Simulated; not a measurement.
# CaRu2O5 (P4/mmm) at 2 levels of theory

One geometry, relaxed with PBE; plane waves with PAW potentials, scalar-relativistic. Collinear spin, ending at 1.6 μB a primitive cell. Gaps are the least over mesh and band path; pressure is positive in compression.

```cif
data_structure
_symmetry_space_group_name_H-M 'P4/mmm'
_symmetry_Int_Tables_number 123
_cell_length_a 4.1057
_cell_length_b 4.1057
_cell_length_c 6.4309
_cell_angle_alpha 90.000
_cell_angle_beta 90.000
_cell_angle_gamma 90.000
_cell_volume 108.41
loop_
_atom_site_label
_atom_site_type_symbol
_atom_site_symmetry_multiplicity
_atom_site_Wyckoff_symbol
_atom_site_fract_x
_atom_site_fract_y
_atom_site_fract_z
_atom_site_occupancy
Ca1 Ca 1 d 0.50000 0.50000 0.50000 1
Ru1 Ru 2 f 0.50000 0.00000 0.00000 1
O1 O 1 c 0.50000 0.50000 0.00000 1
O2 O 4 i 0.00000 0.50000 0.72219 1
```

```csv
level,cutoff (eV),k mesh,gap (eV),pressure (GPa),largest moment (μB)
PBE,420,8×8×6,0,0.0,0.36
```

Problem. What comes out on the same cell with r2SCAN?

Solution.
```tsv
level	cutoff (eV)	k mesh	gap (eV)	pressure (GPa)	largest moment (μB)
r2SCAN	500	8×8×6	0	-3.6	0.54
```

The state reached may not be the lowest one.

The structure comes from a generated guess; another structure or a mixture of phases may lie lower.

Run times: 4 of the runs behind this (inputs of 8 atoms) took 71 s to 4.3 min of wall time each, on one thread of Intel Xeon Platinum 8488C (Sapphire Rapids). Among them: PBE cell relaxation (2 runs), 71 s to 3.6 min each; r2SCAN single point, 4.3 min. The times give a sense of scale, and aren't a controlled comparison. The hosts were shared with other jobs. The program was a development build.
